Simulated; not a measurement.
Theory: DFT PBE, scalar-relativistic, plane waves, PAW. Settings: cutoff 420 eV, Γ-centred meshes spaced at most about 0.3 Å⁻¹, and about 0.25 Å⁻¹ or finer for metals (2π included), Gaussian smearing. Spin is collinear in cells that carry moments; the others ran without spin or lost their moments.

These are static total energies at zero pressure.

Two forms of TiSn2Te3 were relaxed alike.

A. (parallel moments up to 0.8 μB)

```xyz
6
Lattice="5.5869 0.0000 0.0000 -2.7934 4.8384 0.0000 0.0000 0.0000 6.1357" Properties=species:S:1:pos:R:3 pbc="T T T"
Ti    0.0000    0.0000    0.0000
Sn    2.7934    1.6128    3.0679
Sn    0.0000    0.0000    3.0679
Te    0.0000    3.2256    3.0679
Te    2.7934    1.6128    0.0000
Te    0.0000    3.2256    0.0000
```

B. (no moments)

```xyz
6
Lattice="5.3055 0.0000 0.0000 0.0000 5.3055 0.0000 0.0000 0.0000 7.8576" Properties=species:S:1:pos:R:3 pbc="T T T"
Ti    2.6528    2.6528    3.9520
Sn    2.6528    0.0000    7.2711
Sn    0.0000    2.6528    7.2711
Te    2.6528    2.6528    1.2817
Te    2.6528    0.0000    4.2555
Te    0.0000    2.6528    4.2555
```

**Question.** Which would you expect to be lower, and how large is the difference?

**Answer.** B is lower, by 91 meV/atom. A has space group P-6m2 (No. 187), 27.6 Å³/atom and no gap on its mesh; B has space group P4mm (No. 99), 36.9 Å³/atom and no gap. Counting Te atoms around Sn and Ti (those within 1.25 times the shortest such distance or 1.15 times the sum of covalent radii; a slash parts the counts of unlike sites), A has Ti 6, Sn 3/5 and B has Ti 5, Sn 3. Their magnetic states differ too. The lower one is the more open, so pressure narrows the difference. Both come from invented guesses.

These runs have no spin–orbit coupling, which can matter for Te. Another magnetic order may lie lower. Cells relaxed within their symmetry can be saddle points.
